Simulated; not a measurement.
Computed with DFT PBE, scalar-relativistic, plane waves, PAW, and for the lanthanide a 4f-in-core norm-conserving potential. Cutoff 690 eV, Γ-centred meshes of about 0.25 Å⁻¹ or finer for metals and 0.3 Å⁻¹ for insulators (2π included), Gaussian smearing. No spin polarisation.

Relaxed structures of SmZn3I2, with energies over the first row. Coordination counts I atoms around Sm and Zn (those within 1.25 times the shortest such distance or 1.15 times the sum of covalent radii, 1.27 where that leaves under three; a plus sign parts nearer from farther groups; the shortest distance is added where it exceeds 1.18 times the sum of covalent radii; a slash parts the counts of unlike sites).

```json
{"#": "1", "form": "P-3m1", "sites": "Sm 1a; Zn 1b, 2d; I 2d", "V (Å³/atom)": "31.7", "coordination": "Sm 6, Zn 1+3 from 3.8 Å/6 from 4.6 Å", "ΔE (meV/atom)": "0"}
{"#": "2", "form": "R-3m", "sites": "Sm 3a; Zn 9d; I 6c", "V (Å³/atom)": "25.9", "coordination": "Sm 6, Zn 6 from 3.6 Å", "ΔE (meV/atom)": "200"}
```

A further structure, relaxed alike:

```xyz
6
Lattice="4.1943 0.0000 0.0000 0.0000 4.6769 0.0000 0.0000 0.0000 9.3986" Properties=species:S:1:pos:R:3 pbc="T T T"
Sm    0.0000    2.3385    6.2639
Zn    2.0972    2.3385    1.5704
Zn    2.0972    2.3385    8.4437
Zn    0.0000    2.3385    3.1264
I     0.0000    0.0000    8.4823
I     2.0972    0.0000    5.0082
```

Question: Place it among the others.

Answer: It is the highest, 238 meV/atom above row 1, with space group Pmm2 (No. 25) and 30.7 Å³/atom. Counting I atoms around Sm and Zn, this cell has Sm 6, Zn 4 from 3.1 Å/4 from 3.7 Å/6 from 4.0 Å and row 1 has Sm 6, Zn 1+3 from 3.8 Å/6 from 4.6 Å. Sm is surrounded by 3 Zn at 3.02–3.14 Å, 6 I at 3.22–3.38 Å and 2 Sm at 4.19 Å; around Zn on its first site lie 3 Zn at 2.53–2.61 Å and 6 I at 4.01–4.16 Å; around Zn on its second site lie 1 Zn at 2.53 Å, 2 Sm at 3.02 Å, 4 I at 3.14 Å and 2 I at 4.16 Å; I on its first site has 4 Zn at 3.14 Å, 2 Sm at 3.22 Å, 4 Zn at 4.01 Å and 4 I at 4.06–4.19 Å; 2 more sites not described.

Weakly bound directions are ill-defined at this level, which has no dispersion term (P-3m1), and this can change margins and order among such cells. These runs have no spin–orbit coupling, which can matter for I. In P-3m1, R-3m, Pmm2 an odd number of valence electrons (the lanthanide is held trivalent, its 4f shell in the core) allows no gap without spin; another valence of the lanthanide, a larger cell or a magnetic state could open one. With atoms moved at random, row 1 came back, yet its phonons dip to 23i cm⁻¹, so its stability is open. Other cells relaxed within their symmetry can be saddle points.

The lanthanide is trivalent by construction, without f bands, f moments or other valences.

Wall times, where recorded: PBE cell relaxation (3 runs, 6 atoms), 1.7 to 13 min each on one thread; PBE phonon run, 33 min on 3 threads. They ran on Intel Xeon 6975P-C (Granite Rapids). Launch command of the longest: `dft run input.yaml --threads 3 --pin off --max-ram 8448MiB --backend cpu --events-out ev --progress --plain --runs-dir out`. Each time covers all that its run computed. The hosts were shared, so the times are rough. The program was a development build.
